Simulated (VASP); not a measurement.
**Gd2O3: single point with VASP**

System: Gd2O3, 5 atoms in the cell.

VASP input. INCAR
```
ISMEAR = -1
SIGMA = 0.05
ISIF = 2
METAGGA = R2SCAN
LASPH = .TRUE.
ISPIN = 2
MAGMOM = 1*7 1*-7 3*0
NBANDS = 54
LMAXMIX = 6
NELM = 200
LREAL = .FALSE.
EDIFF = 1E-9
ALGO = Normal
LMIXTAU = .TRUE.
PREC = Accurate
ENCUT = 680
ISTART = 1
ICHARG = 0
NELMIN = 4
LORBIT = 11
```

KPOINTS
```
mesh
0
Gamma
5 5 3
0 0 0
```

POSCAR
```
Gd2O3
1.0
     3.740000    0.000000    0.000000
    -1.870000    3.238935    0.000000
     0.000000    0.000000    5.880000
Gd O
2 3
Direct
  0.333333 0.666667 0.250000
  0.666667 0.333333 0.750000
  0.000000 0.000000 0.000000
  0.333333 0.666667 0.645000
  0.666667 0.333333 0.355000
```

Potentials (PBE.64), in the order of POSCAR: Gd O

The WAVECAR comes from an earlier, cheaper step on the same cell.

What the run gave

```json
{
  "Pressure": "-0.53 GPa",
  "Free energy TOTEN": "-118.7164 eV",
  "Energy (σ→0)": "-118.7164 eV",
  "Smearing term TS": "0.0 meV/atom",
  "Net moment": "0.00 μB",
  "Gap on the mesh": "4.44 eV",
  "Valence electrons": "54",
  "Irreducible k-points": "12"
}
```

| atom | Fx (eV/Å) | Fy (eV/Å) | Fz (eV/Å) | moment (μB) |
| --- | --- | --- | --- | --- |
| Gd1 | 0.000 | 0.000 | -0.220 | 6.75 |
| Gd2 | 0.000 | 0.000 | 0.220 | -6.75 |
| O3 | 0.000 | 0.000 | 0.000 | 0.00 |
| O4 | 0.000 | 0.000 | 0.037 | 0.01 |
| O5 | 0.000 | 0.000 | -0.037 | -0.01 |
Site moments are counted near each atom and needn't add up to the net moment.

Stress in kB (compression positive), XX YY ZZ XY YZ ZX:
```
-9.21  -9.21  2.50  0.00  0.00  0.00
```

VASP prints the stress at a fixed plane-wave basis, so it holds the Pulay stress of this cutoff.

A gap read on the mesh is an upper bound of this method's gap, since the mesh can miss a band edge. The cell is a model and need not be the structure known for this compound. Spin–orbit coupling is left out; with heavy elements it can shift the gap and split levels by tenths of an eV. With an open f shell the self-consistent state may not be the lowest one. Potentials made with PBE were used with another functional. Semilocal functionals give gaps that mostly lie well below measured ones.

Timing: the VASP run behind this (5 atoms in its input) took 11 min of wall time on one MPI rank (processor not recorded). Launch command: `vasp_std`. The host was shared with other jobs, which can slow a run.
